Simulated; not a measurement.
Computed with an electronic-structure code, DFT PBE, scalar-relativistic, plane waves, PAW. All cells share a 420 eV cutoff and Γ-centred k meshes spaced at most about 0.3 Å⁻¹ (about 0.25 or finer for metals, 2π included). No spin polarisation.

Temperature and zero-point effects are left out.

Compare these two cells of CdTe₅, each relaxed at this level.

A.

```
CELL_PARAMETERS angstrom
7.16309 0.00000 0.00000
-3.58154 6.20342 0.00000
0.00000 0.00000 4.19937
ATOMIC_POSITIONS crystal
Cd 0.00000 0.00000 0.00000
Te 0.33333 0.66667 0.00000
Te 0.00000 0.67316 0.50000
Te 0.67316 0.00000 0.50000
Te 0.32684 0.32684 0.50000
Te 0.66667 0.33333 0.00000
```

B.

```
CELL_PARAMETERS angstrom
3.65543 2.11047 4.15210
-3.65543 2.11047 4.15210
0.00000 -4.22093 4.15210
ATOMIC_POSITIONS crystal
Cd 0.50000 0.50000 0.50000
Te 0.00000 0.63317 0.36683
Te 0.82678 0.82678 0.82678
Te 0.63317 0.36683 0.00000
Te 0.36683 0.00000 0.63317
Te 0.17322 0.17322 0.17322
```

Question: Which arrangement of the elements on these sites is preferred, and by what margin?

Answer: B is lower, by 50 meV/atom. The two share one framework of sites and differ in which element sits where. A has space group P-62m (No. 189), 31.1 Å³/atom and no gap on its mesh; B has space group R32 (No. 155), 32.0 Å³/atom and no gap. Counting Te atoms around Cd (those within 1.25 times the shortest such distance or 1.15 times the sum of covalent radii, 1.27 where that leaves under three), A and B both have Cd 6. Even the lower one lies +0.07 eV/atom against the reference forms of the elements (uncorrected), so neither is stable at this level. In A, Cd has 6 Te at 3.14 Å; around Te on a site of symmetry -6 lie 6 Te at 3.20 Å; Te on a site of symmetry m2m is surrounded by 2 Cd at 3.14 Å and 4 Te at 3.20 Å. In B, Cd is surrounded by 6 Te at 3.12 Å; Te on a site of symmetry 2 is surrounded by 2 Te at 3.06 Å, 2 Cd at 3.12 Å and 2 Te at 3.44 Å; around Te on a site of symmetry 3 lie 3 Te at 3.06 Å and 3 Te at 3.44 Å. Both come from invented guesses.

Spin–orbit coupling, which can matter for Te, is left out. Cells relaxed within their symmetry can be saddle points.
